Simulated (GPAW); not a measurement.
Runs of GPAW 26.7.0 on ZnP. Symmetry: Pm-3m, No. 221, cubic system. Conventional cell: a = 3.419 Å, b = 3.419 Å, c = 3.419 Å, α = 90.00°, β = 90.00°, γ = 90.00°. Zn (site symmetry m-3m) is surrounded by 8 P at 2.96 Å. P (site symmetry m-3m) is surrounded by 8 Zn at 2.96 Å. The cell was built by a generator and needn't be a form met in nature.

```csv
level,potentials or basis,eigensolver,pressure (GPa)
RPBE,"the program's PAW data sets (release 1.2.1) made for this functional, pw",-,(a)
PBEsol,"PAW data sets generated in the run's folder for this functional, pw",-,(b)
r2SCAN,"GPAW PAW data sets (gpaw-data 1.2.1), pw",-,-13.4
revPBE,"the program's PAW data sets (release 1.2.1) made for this functional, pw",-,-10.7
LDA,"the program's PAW data sets (release 1.2.1) made for this functional, pw",-,-16.3
BLYP,"PAW data sets generated in the run's folder for this functional, pw",davidson,-6.7
```

Alike in all rows: task band structure; no spin polarisation; cell as given; k mesh 8 × 8 × 8; cutoff (eV) 600; smearing fermi-dirac 0.05 eV.

Fill in the values left out.

(a) -10.3; (b) -15.0.

Caveats: the PAW data sets were made with another functional, which shifts forces and pressure a little (some runs).

Runs at the PBE level aren't shown here.

Wall times with 2 atoms in the input: revPBE band structure, 26 s; LDA band structure, 26 s; RPBE band structure, 26 s; PBEsol band structure, 29 s; BLYP band structure, 36 s; r2SCAN band structure, 79 s. They ran on one thread of Intel Xeon Platinum 8259CL (Skylake/Cascade Lake). The times give a sense of scale, and aren't a controlled comparison. The hosts were shared with other jobs.
